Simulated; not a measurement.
Theory: DFT PBE, scalar-relativistic, plane waves, PAW. All cells share a 420 eV cutoff and Γ-centred k meshes spaced at most about 0.3 Å⁻¹ (about 0.25 or finer for metals, 2π included). No spin polarisation.

Temperature and zero-point effects are left out.

Question: Order these relaxed structures of AlV2N3 by energy, lowest first, with the energy over the lowest of them.
A.

Space group P-6m2 (No. 187). a = 2.775 Å, b = 2.775 Å, c = 7.839 Å, α = 90.00°, β = 90.00°, γ = 120.00°
```
atom  site  symmetry       x       y       z
  Al    1f      -6m2  0.6667  0.3333  0.5000
   V    2i       3m. 0.6667  0.3333  0.8326
   N    1c      -6m2  0.3333  0.6667  0.0000
   N    2h       3m. 0.3333  0.6667  0.3363
```

B.

Space group P6_3/mmc (No. 194). a = 3.321 Å, b = 3.321 Å, c = 12.794 Å, α = 90.00°, β = 90.00°, γ = 120.00°
| atom | site | symmetry | x | y | z |
| --- | --- | --- | --- | --- | --- |
| Al | 2c | -6m2 | 0.3333 | 0.6667 | 0.2500 |
| V | 4f | 3m. | 0.3333 | 0.6667 | 0.9287 |
| N | 4f | 3m. | 0.3333 | 0.6667 | 0.0871 |
| N | 2d | -6m2 | 0.3333 | 0.6667 | 0.7500 |

C.

Space group P-62m (No. 189). a = 4.806 Å, b = 4.806 Å, c = 2.634 Å, α = 90.00°, β = 90.00°, γ = 120.00°
```
atom  site  symmetry       x       y       z
  Al    1a      -62m  0.0000  0.0000  0.0000
   V    2c      -6.. 0.6667  0.3333  0.0000
   N    3g       m2m  0.3368  0.3368  0.5000
```

Answer: B (0 meV/atom), A (101 meV/atom), C (227 meV/atom). Counting N atoms around Al and V (those within 1.25 times the shortest such distance or 1.15 times the sum of covalent radii; a plus sign parts nearer from farther groups): B has Al 5, V 4+1; A has Al 6, V 6; C has Al 6, V 6. All come from invented guesses. Shaken at random and relaxed again, C came back.

Cells without such a test can be saddle points. Some types were kept out of the candidates beforehand, so the set may lack a known form.
